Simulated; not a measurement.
Computed with DFT PBE, scalar-relativistic, plane waves, PAW. All cells share a 420 eV cutoff and Γ-centred k meshes spaced about 0.3 Å⁻¹ or finer (0.25 for metals, 2π included). No spin polarisation.

This relaxed Al₃Ru₂ cell comes from a structure search over trial cells.

```
Al Ru
1.0
    -1.55010    1.55010    7.18451
     1.55010   -1.55010    7.18451
     1.55010    1.55010   -7.18451
Al Ru
3 2
Direct
  0.19401 0.19401 0.00000
  0.80599 0.80599 0.00000
  0.00000 0.00000 0.00000
  0.60586 0.60586 0.00000
  0.39414 0.39414 0.00000
```

**Question.** Is it a true minimum?

**Answer.** As far as tested, yes. The phonons at Γ show no imaginary mode. (Phonon run: 14×14×14 k mesh, Gaussian smearing of 0.10 eV.) After random moves of the atoms it relaxes back. Other q points weren't tested. The optical modes at Γ run from 141 to 395 cm⁻¹. Al on a site of symmetry 4mm is surrounded by 4 Ru at 2.53 Å, 5 Al at 2.72–2.79 Å, 1 Ru at 2.88 Å and 4 Al at 3.10 Å; around Al on a site of symmetry 4/mmm lie 8 Ru at 2.67 Å, 2 Al at 2.79 Å and 4 Al at 3.10 Å; around Ru lie 8 Al at 2.53–2.67 Å, 1 Al at 2.88 Å and 5 Ru at 3.04–3.10 Å.

Phonons of metals hang on the k mesh and the smearing.

Wall times, where recorded: PBE cell relaxation (5 atoms), 99 s on one thread; PBE phonon run, 7.5 min on 3 threads. They ran on Intel Xeon Platinum 8488C (Sapphire Rapids). Each time covers all that its run computed. The hosts were shared with other jobs. The program was a development build.
